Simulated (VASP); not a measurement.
# B49N50 (a cell with a defect) in VASP: notebook

The runs below take B49N50 (a cell with a defect) through hyperfine couplings, with PBE, HSE06.

All numbers are computed with VASP 6.6.1; they aren't measurements. Logs are shortened: lines on timing, memory, paths and dates and some standing lists are left out, and cuts for length are marked.

## 1. Starting point

The cell holds a defect, 99 atoms: a = 12.560 Å, b = 12.560 Å, c = 6.660 Å, α = 90.00°, β = 90.00°, γ = 120.00°.

The cell was built by a generator and needn't be a form met in nature.

## 2. Hyperfine couplings, PBE, collinear spin, ferromagnetic start

The input, INCAR:

```
PREC = Accurate ; ENCUT = 420
EDIFF = 1E-7 ; ISMEAR = 0
SIGMA = 0.01 ; LREAL = F
LASPH = T ; NELM = 60
ALGO = Normal ; ISIF = 2
LWAVE = F ; LCHARG = F
ISPIN = 2 ; MAGMOM = 0.66 0 0.66 0 0 0 0 0 0 0 0 0 0 0 0 0 0 0 0 0 0 0 0 0 0 0 0 0 0 0 0 0 0 0 0 0 0 0 0 0 0.66 0 0 0 0 0 0 0 0 0 0 0 0 0 0 0 0 0 0 0 0 0 0 0 0 0 0 0 0 0 0 0 0 0 0 0 0 0 0 0 0 0 0 0 0 0 0 0 0 0 0 0 0 0 0 0 0 0 0
LORBIT = 11 ; NUPDOWN = 2
GGA = PE ; LHYPERFINE = T
NELECT = 398 ; ISYM = 0
LDMATRIX = T ; NGYROMAG = 3.0777 13.663
LEFG = T ; QUAD_EFG = 20.44 0
LUSENCCL = F
```

The input, KPOINTS:

```
Automatic mesh
0
Gamma
  1 1 1
```

The input, POSCAR:

```
B49N50
1.0
   12.5600000000      0.0000000000      0.0000000000
   -6.2800000000     10.8772790700      0.0000000000
    0.0000000000      0.0000000000      6.6600000000
N B
50 49
Direct
    0.1369890000      0.0630157000      0.2500000000
    0.0666660000      0.1333320000      0.7500000000
    0.1369885000      0.2739770000      0.2500000000
    0.0665783000      0.3333292000      0.7500000000
    0.1335601000      0.4674986000      0.2500000000
    0.0666019000      0.5333108000      0.7500000000
[... 91 lines left out ...]
    0.8682780000      0.9346158000      0.2500000000
    0.9334776000      0.8669552000      0.7500000000
```

Potentials or basis: VASP PAW PBE potentials, release 64 (N, B).

Launch:

```bash
> cat potpaw_PBE.64/N/POTCAR potpaw_PBE.64/B/POTCAR > POTCAR
> mpirun -np 1 vasp_std > vasp.out
```

OUTCAR:

```text
PREC = Accurate
   ENCUT = 420
   EDIFF = 1E-7
   ISMEAR = 0
   LREAL = F
   LASPH = T
   NELM = 60
   ISIF = 2
   ISPIN = 2
   LORBIT = 11
   NUPDOWN = 2
   GGA = PE
   NELECT = 398
   ISYM = 0

 ion  position               nearest neighbor table
   1  0.137  0.063  0.250-  60 1.40  58 1.40
   2  0.067  0.133  0.750-  51 1.44  91 1.44  53 1.44
   3  0.137  0.274  0.250-  52 1.40  62 1.40
   4  0.067  0.333  0.750-  55 1.45  93 1.45  53 1.45
   5  0.134  0.467  0.250-  54 1.44  64 1.45  52 1.48
   6  0.067  0.533  0.750-  57 1.45  95 1.45  55 1.45
   7  0.134  0.667  0.250-  66 1.45  54 1.45  56 1.45
   8  0.067  0.733  0.750-  57 1.45  97 1.45  59 1.45
   9  0.134  0.866  0.250-  56 1.44  68 1.45  58 1.48
[... 88 lines left out ...]
  98  0.868  0.935  0.250-  41 1.40  49 1.45  39 1.48
  99  0.933  0.867  0.750-  50 1.45  10 1.45  48 1.45

IMPORTANT INFORMATION: All symmetrisations will be switched off!
NOSYMM: (Re-)initialisation of all symmetry stuff for point group C_1.

----------------------------------------------------------------------------------------

                                     Primitive cell

  volume of cell :     909.8800

  direct lattice vectors                    reciprocal lattice vectors
    12.560000000  0.000000000  0.000000000     0.079617834  0.045967378 -0.000000000
    -6.280000000 10.877279070  0.000000000     0.000000000  0.091934756  0.000000000
     0.000000000  0.000000000  6.660000000     0.000000000 -0.000000000  0.150150150

  length of vectors
    12.560000000 12.559999999  6.660000000     0.091934756  0.091934756  0.150150150

  position of ions in fractional coordinates (direct lattice)
     0.136989000  0.063015700  0.250000000
     0.066666000  0.133332000  0.750000000
     0.136988500  0.273977000  0.250000000
     0.066578300  0.333329200  0.750000000
     0.133560100  0.467498600  0.250000000
     0.066601900  0.533310800  0.750000000
[... 91 lines left out ...]
     0.868278000  0.934615800  0.250000000
     0.933477600  0.866955200  0.750000000

  ion indices of the primitive-cell ions
   primitive index   ion index
                 1           1
                 2           2
                 3           3
                 4           4
                 5           5
                 6           6
[... 91 lines left out ...]
                98          98
                99          99

----------------------------------------------------------------------------------------

 KPOINTS: Automatic mesh

Automatic generation of k-mesh.
 Grid dimensions read from file:
 generate k-points for:    1    1    1

 Generating k-lattice:

  Cartesian coordinates                     Fractional coordinates (reciprocal lattice)
     0.079617834  0.045967378 -0.000000000     1.000000000  0.000000000  0.000000000
     0.000000000  0.091934756  0.000000000     0.000000000  1.000000000  0.000000000
     0.000000000 -0.000000000  0.150150150     0.000000000  0.000000000  1.000000000

  Length of vectors
     0.091934756  0.091934756  0.150150150

  Shift w.r.t. Gamma in fractional coordinates (k-lattice)
     0.000000000  0.000000000  0.000000000

 Subroutine IBZKPT returns following result:
 ===========================================

 Found      1 irreducible k-points:

 Following reciprocal coordinates:
            Coordinates               Weight
  0.000000  0.000000  0.000000      1.000000
   k-points           NKPTS =      1   k-points in BZ     NKDIM =      1   number of bands    NBANDS=    250
   number of dos      NEDOS =    301   number of ions     NIONS =     99
   total plane-waves  NPLWV = 338688
   dimension x,y,z NGX =    84 NGY =   84 NGZ =   48
   dimension x,y,z NGXF=   168 NGYF=  168 NGZF=   96
   ions per type =              50  49
[... 518 lines left out ...]
  Total       -1.0273015     -1.0261572     20.7654531     -0.0002212     -0.0000001     -0.0000005
  in kB       -1.8089408     -1.8069258     36.5651917     -0.0003894     -0.0000001     -0.0000008
[... 40 lines left out ...]
 ion       Cq(MHz)       eta       Q (mb)
----------------------------------------------------------------------
   1       1.865       0.024      20.440
   2      -0.262       0.001      20.440
   3       1.866       0.024      20.440
   4      -0.268       0.114      20.440
   5      -0.303       0.681      20.440
   6      -0.232       0.058      20.440
[... 91 lines left out ...]
  98       0.000       0.329       0.000
  99       0.000       0.044       0.000
----------------------------------------------------------------------

 Fermi contact (isotropic) hyperfine coupling parameter (MHz)
 -------------------------------------------------------------
  ion      A_pw      A_1PS     A_1AE     A_1c      A_tot
 -------------------------------------------------------------
   1      11.945    11.993    59.595   -13.507    59.547
   2      -0.016    -0.016    -0.215     0.010    -0.214
   3      11.946    11.993    59.592   -13.507    59.545
   4      -0.016    -0.016    -0.036     0.020    -0.036
   5       0.849     0.852     5.487    -0.887     5.484
   6      -0.001    -0.001    -0.000     0.001    -0.000
[... 91 lines left out ...]
  98      -0.038    -0.033     0.241     0.087     0.236
  99      -0.005    -0.005    -0.019     0.016    -0.019
 -------------------------------------------------------------

 Dipolar hyperfine coupling parameters (MHz)
 ---------------------------------------------------------------------
  ion      A_xx      A_yy      A_zz      A_xy      A_xz      A_yz
 ---------------------------------------------------------------------
   1      17.309    -3.920   -13.389   -18.385    -0.000    -0.000
   2      -0.147    -0.147     0.293     0.000    -0.000    -0.000
   3     -14.535    27.923   -13.388    -0.000     0.000    -0.000
   4      -0.077    -0.030     0.107    -0.036    -0.000    -0.000
   5      -0.828     1.878    -1.051    -0.816    -0.000     0.000
   6      -0.027     0.023     0.003    -0.047    -0.000    -0.000
[... 91 lines left out ...]
  98      -1.384     5.293    -3.909    -0.637     0.000    -0.000
  99      -0.382    -0.004     0.386    -0.000     0.000     0.000
 ---------------------------------------------------------------------

 Total hyperfine coupling parameters after diagonalization (MHz)
 (convention: |A_zz| > |A_xx| > |A_yy|)
 ----------------------------------------------------------------------
  ion      A_xx      A_yy      A_zz     asymmetry (A_yy - A_xx)/ A_zz
 ----------------------------------------------------------------------
   1      46.158    45.012    87.470      -0.013
   2      -0.361     0.079    -0.361      -1.219
   3      46.156    45.010    87.468      -0.013
   4       0.071    -0.047    -0.133       0.888
   5       4.433     4.429     7.589      -0.001
   6       0.051     0.003    -0.055       0.873
[... 91 lines left out ...]
  98      -3.673    -1.209     5.589       0.441
  99       0.367    -0.023    -0.400       0.974
 ---------------------------------------------------------------------

 Spin-spin contribution to zero-field splitting tensor (MHz)
 ---------------------------------------------------------------
      D_xx      D_yy      D_zz      D_xy      D_xz      D_yz
 ---------------------------------------------------------------
   -891.594  -891.821  1783.411    -0.041     0.000     0.000
 ---------------------------------------------------------------

 after diagonalization
 ---------------------------------------------
     D_diag          eigenvector (x,y,z)
 ---------------------------------------------
   -891.587       0.985    -0.172    -0.000
   -891.829       0.172     0.985    -0.000
   1783.411       0.000     0.000     1.000
---------------------------------------------

 total charge

# of ion       s       p       d       tot
------------------------------------------
    1        1.257   2.578   0.000   3.834
    2        1.233   2.768   0.000   4.001
    3        1.257   2.578   0.000   3.834
    4        1.231   2.764   0.000   3.995
    5        1.233   2.747   0.000   3.981
    6        1.231   2.761   0.000   3.992
[... 91 lines left out ...]
   98        0.747   1.440   0.000   2.186
   99        0.741   1.417   0.000   2.158
--------------------------------------------------
tot         98.067 207.112   0.000 305.179

 magnetization (x)

# of ion       s       p       d       tot
------------------------------------------
    1        0.039   0.394   0.000   0.433
    2       -0.000  -0.000   0.000  -0.000
    3        0.039   0.394   0.000   0.433
    4       -0.000  -0.000   0.000  -0.001
    5        0.003   0.025   0.000   0.029
    6        0.000  -0.000   0.000  -0.000
[... 91 lines left out ...]
   98        0.000   0.001   0.000   0.001
   99       -0.000  -0.000   0.000  -0.000
--------------------------------------------------
tot          0.145   1.404   0.000   1.549
```

It took 23 min on 1 × NVIDIA H100 80GB with 1 thread of AMD EPYC 7R13 (Zen 3), shared host; peak memory 1.8 GiB.

What came out:

```
Free energy                                           : -857.2135 eV
Largest force                                         : 0.008 eV/Å
Net moment                                            : 2.00 μB per cell
Site moments                                          : N +0.43, -0.00, +0.03, +0.01, +0.00; B +0.00, +0.01, -0.00 μB
Valence electrons inside the program's atomic spheres : N 3.83, 4.00, 3.98, 3.99; B 2.15, 2.19, 2.17, 2.16
```

Forces on the atoms (eV/Å):
```
N    0.001 -0.001  0.000
N    0.000  0.000  0.000
N    0.000  0.001  0.000
N   -0.001  0.000  0.000
N   -0.001  0.003  0.000
N   -0.003 -0.001  0.000
N   -0.007 -0.003  0.000
N   -0.002 -0.002  0.000
N    0.002 -0.002  0.000
N    0.000 -0.001  0.000
N    0.003 -0.001  0.000
N    0.001  0.001  0.000
N    0.000  0.000  0.000
N    0.001  0.000  0.000
N    0.001  0.003  0.000
N    0.000 -0.001  0.000
N    0.000  0.003  0.000
N   -0.002 -0.001  0.000
N    0.003 -0.001  0.000
N   -0.001  0.000  0.000
N    0.000  0.007  0.000
N    0.000  0.002  0.000
N    0.000  0.001  0.000
N    0.000  0.000  0.000
N    0.001  0.001  0.000
N    0.003 -0.001  0.000
N    0.007 -0.003  0.000
N    0.002 -0.001  0.000
N   -0.003 -0.001  0.000
N    0.000  0.002  0.000
N   -0.003 -0.001  0.000
N    0.000  0.002  0.000
N    0.000  0.001  0.000
N    0.000  0.001  0.000
N    0.000  0.000  0.000
N    0.001  0.000  0.000
N    0.001 -0.001  0.000
N    0.002 -0.002  0.000
N   -0.002 -0.002  0.000
N    0.001  0.000  0.000
N   -0.001 -0.001  0.000
N   -0.001  0.001  0.000
N    0.000  0.000  0.000
N    0.000  0.000  0.000
N   -0.001  0.001  0.000
N   -0.001  0.000  0.000
N   -0.001 -0.001  0.000
N    0.000 -0.001  0.000
N    0.000 -0.001  0.000
N    0.000 -0.002  0.000
B    0.001  0.000  0.000
B    0.003  0.001  0.000
B    0.000  0.000  0.000
B    0.006 -0.003  0.000
B    0.001  0.003  0.000
B    0.000  0.007  0.000
B    0.004  0.002  0.000
B    0.002  0.002  0.000
B    0.003  0.000  0.000
B    0.000 -0.003  0.000
B    0.002 -0.003  0.000
B   -0.003  0.001  0.000
B    0.000  0.000  0.000
B    0.000  0.002  0.000
B   -0.001  0.003  0.000
B    0.000  0.001  0.000
B    0.000  0.002  0.000
B    0.002 -0.002  0.000
B    0.003 -0.001  0.000
B   -0.005 -0.004  0.000
B    0.000 -0.004  0.000
B   -0.001  0.000  0.000
B    0.000 -0.001  0.000
B   -0.006 -0.003  0.000
B   -0.001  0.001  0.000
B    0.000  0.001  0.000
B   -0.004  0.002  0.000
B    0.000 -0.002  0.000
B   -0.003 -0.001  0.000
B    0.005 -0.004  0.000
B   -0.002 -0.003  0.000
B    0.000 -0.005  0.000
B    0.000 -0.001  0.000
B   -0.004  0.003  0.000
B    0.000  0.000  0.000
B    0.000  0.007  0.000
B   -0.002  0.000  0.000
B   -0.002 -0.002  0.000
B   -0.003  0.000  0.000
B    0.000 -0.004  0.000
B   -0.001  0.000  0.000
B    0.001  0.000  0.000
B    0.000  0.000  0.000
B    0.004  0.003  0.000
B    0.001  0.001  0.000
B    0.000  0.001  0.000
B    0.002  0.000  0.000
B   -0.002  0.001  0.000
B    0.000  0.000  0.000
```

Electric field gradients, principal values (V/Å²):
```
atom      Vxx      Vyy     Vzz
 1 N  -18.423  -19.319  37.742
 2 N    2.646    2.653  -5.299
 3 N  -18.426  -19.321  37.746
 4 N    2.400    3.016  -5.416
 5 N    0.976    5.148  -6.124
 6 N    2.213    2.487  -4.700
 7 N    1.858    2.371  -4.230
 8 N    2.216    2.486  -4.702
 9 N    0.974    5.151  -6.126
10 N    2.405    3.011  -5.415
11 N    0.981    5.149  -6.129
12 N    2.405    3.009  -5.415
13 N    1.204    4.078  -5.282
14 N    2.403    3.013  -5.416
15 N    0.976    5.150  -6.126
16 N    2.325    2.736  -5.061
17 N    1.543    1.967  -3.510
18 N    2.382    2.497  -4.879
19 N    1.542    1.972  -3.514
20 N    2.333    2.731  -5.064
21 N    1.859    2.369  -4.229
22 N    2.212    2.488  -4.700
23 N    1.793    2.433  -4.226
24 N    2.150    2.588  -4.738
25 N    1.792    2.434  -4.227
26 N    2.212    2.487  -4.699
27 N    1.858    2.372  -4.230
28 N    2.380    2.498  -4.878
29 N    1.542    1.970  -3.512
30 N    2.382    2.499  -4.880
31 N    0.978    5.152  -6.130
32 N    2.212    2.490  -4.701
33 N    1.793    2.434  -4.227
34 N    2.204    2.246  -4.450
35 N    2.366    2.369  -4.735
36 N    2.208    2.244  -4.452
37 N    1.799    2.431  -4.230
38 N    2.214    2.489  -4.703
39 N    0.975    5.153  -6.128
40 N    2.329    2.735  -5.064
41 N  -18.425  -19.317  37.742
42 N    2.405    3.009  -5.414
43 N    1.201    4.081  -5.282
44 N    2.148    2.590  -4.738
45 N    1.793    2.435  -4.227
46 N    2.206    2.245  -4.450
47 N    1.794    2.435  -4.230
48 N    2.149    2.587  -4.736
49 N    1.206    4.078  -5.284
50 N    2.403    3.011  -5.414
51 B  -16.743  -18.774  35.517
52 B  -11.077  -21.935  33.012
53 B  -16.743  -18.774  35.517
54 B  -16.479  -18.335  34.814
55 B  -16.758  -18.330  35.088
56 B  -16.480  -18.334  34.814
57 B  -17.364  -17.685  35.049
58 B  -11.077  -21.934  33.012
59 B  -16.758  -18.330  35.088
60 B  -11.076  -21.936  33.012
61 B  -16.757  -18.331  35.088
62 B  -11.077  -21.935  33.011
63 B  -16.733  -18.274  35.007
64 B  -16.089  -18.436  34.525
65 B  -16.758  -18.330  35.088
66 B  -17.397  -17.448  34.845
67 B  -17.213  -17.839  35.052
68 B  -16.087  -18.437  34.524
69 B  -17.211  -17.842  35.052
70 B  -16.479  -18.335  34.814
71 B  -17.364  -17.684  35.049
72 B  -15.668  -19.142  34.810
73 B  -17.219  -17.756  34.975
74 B  -16.479  -18.335  34.814
75 B  -17.217  -17.758  34.975
76 B  -17.397  -17.448  34.845
77 B  -17.364  -17.685  35.049
78 B  -17.397  -17.447  34.844
79 B  -17.210  -17.842  35.052
80 B  -16.479  -18.335  34.814
81 B  -16.757  -18.331  35.088
82 B  -17.211  -17.848  35.060
83 B  -17.219  -17.757  34.975
84 B  -17.210  -17.850  35.060
85 B  -17.406  -17.407  34.814
86 B  -16.480  -18.334  34.814
87 B  -17.218  -17.757  34.975
88 B  -16.087  -18.437  34.524
89 B  -16.758  -18.330  35.088
90 B  -11.076  -21.936  33.012
91 B  -16.743  -18.774  35.517
92 B  -15.668  -19.142  34.810
93 B  -16.733  -18.274  35.007
94 B  -17.210  -17.850  35.060
95 B  -17.218  -17.757  34.975
96 B  -15.668  -19.141  34.809
97 B  -17.218  -17.757  34.975
98 B  -11.077  -21.935  33.011
99 B  -16.733  -18.274  35.007
```

Hyperfine coupling, principal values (MHz):
```tsv
atom	values
1 N	46.2, 45.0, 87.5
2 N	-0.4, 0.1, -0.4
3 N	46.2, 45.0, 87.5
4 N	0.1, 0.0, -0.1
5 N	4.4, 4.4, 7.6
6 N	0.1, 0.0, -0.1
7 N	0.2, 0.2, 1.0
8 N	0.1, 0.0, -0.1
9 N	4.4, 4.4, 7.6
10 N	0.1, 0.0, -0.1
11 N	4.4, 4.4, 7.6
12 N	0.1, 0.0, -0.1
13 N	1.0, 0.5, 2.0
14 N	0.1, 0.0, -0.1
15 N	4.4, 4.4, 7.6
16 N	0.0, 0.0, -0.1
17 N	0.1, 0.0, 0.3
18 N	0.0, 0.0, 0.0
19 N	0.1, 0.0, 0.3
20 N	0.0, 0.0, -0.1
21 N	0.2, 0.2, 1.0
22 N	0.1, 0.0, -0.1
23 N	0.0, 0.0, 0.2
24 N	0.0, 0.0, 0.0
25 N	0.0, 0.0, 0.2
26 N	0.1, 0.0, -0.1
27 N	0.2, 0.2, 1.0
28 N	0.0, 0.0, 0.0
29 N	0.1, 0.0, 0.3
30 N	0.0, 0.0, 0.0
31 N	4.4, 4.4, 7.6
32 N	0.1, 0.0, -0.1
33 N	0.0, 0.0, 0.2
34 N	0.0, 0.0, 0.0
35 N	0.0, 0.0, -0.1
36 N	0.0, 0.0, 0.0
37 N	0.0, 0.0, 0.2
38 N	0.1, 0.0, -0.1
39 N	4.4, 4.4, 7.6
40 N	0.0, 0.0, -0.1
41 N	46.2, 45.0, 87.5
42 N	0.1, 0.0, -0.1
43 N	1.0, 0.5, 2.0
44 N	0.0, 0.0, 0.0
45 N	0.0, 0.0, 0.2
46 N	0.0, 0.0, 0.0
47 N	0.0, 0.0, 0.2
48 N	0.0, 0.0, 0.0
49 N	1.0, 0.5, 2.0
50 N	0.1, 0.0, -0.1
51 B	-0.7, -0.4, 1.3
52 B	-3.7, -1.2, 5.6
53 B	-0.7, -0.4, 1.3
54 B	1.0, 0.8, 2.8
55 B	0.2, 0.1, -0.4
56 B	1.0, 0.8, 2.8
57 B	-0.2, 0.0, 0.2
58 B	-3.7, -1.2, 5.6
59 B	0.2, 0.1, -0.4
60 B	-3.7, -1.2, 5.6
61 B	0.2, 0.1, -0.4
62 B	-3.7, -1.2, 5.6
63 B	0.4, 0.0, -0.4
64 B	-1.3, -0.1, -1.8
65 B	0.2, 0.1, -0.4
66 B	-0.3, 0.1, -0.5
67 B	-0.1, 0.0, 0.1
68 B	-1.3, -0.1, -1.8
69 B	-0.1, 0.0, 0.1
70 B	1.0, 0.8, 2.8
71 B	-0.2, 0.0, 0.2
72 B	-0.6, 0.1, -0.9
73 B	-0.2, 0.0, 0.2
74 B	1.0, 0.8, 2.8
75 B	-0.2, 0.0, 0.2
76 B	-0.3, 0.1, -0.5
77 B	-0.2, 0.0, 0.2
78 B	-0.3, 0.1, -0.5
79 B	-0.1, 0.0, 0.1
80 B	1.0, 0.8, 2.8
81 B	0.2, 0.1, -0.4
82 B	0.1, -0.1, 0.4
83 B	-0.2, 0.0, 0.2
84 B	0.1, -0.1, 0.4
85 B	0.0, 0.0, -0.1
86 B	1.0, 0.8, 2.8
87 B	-0.2, 0.0, 0.2
88 B	-1.3, -0.1, -1.8
89 B	0.2, 0.1, -0.4
90 B	-3.7, -1.2, 5.6
91 B	-0.7, -0.4, 1.3
92 B	-0.6, 0.1, -0.9
93 B	0.4, 0.0, -0.4
94 B	0.1, -0.1, 0.4
95 B	-0.2, 0.0, 0.2
96 B	-0.6, 0.1, -0.9
97 B	-0.2, 0.0, 0.2
98 B	-3.7, -1.2, 5.6
99 B	0.4, 0.0, -0.4
```

Caveat: the cell carries a net charge on a neutralising background, which shifts energy and pressure; the cell is charged against a uniform background, so pressure and absolute levels hang on convention; the cutoff is under 1.25 times the usual one of these potentials, so pressure, stress and relaxed cells hold a basis-set (Pulay) error; the total moment is fixed, so each spin has its own Fermi level.

[end of part 1 of 2]
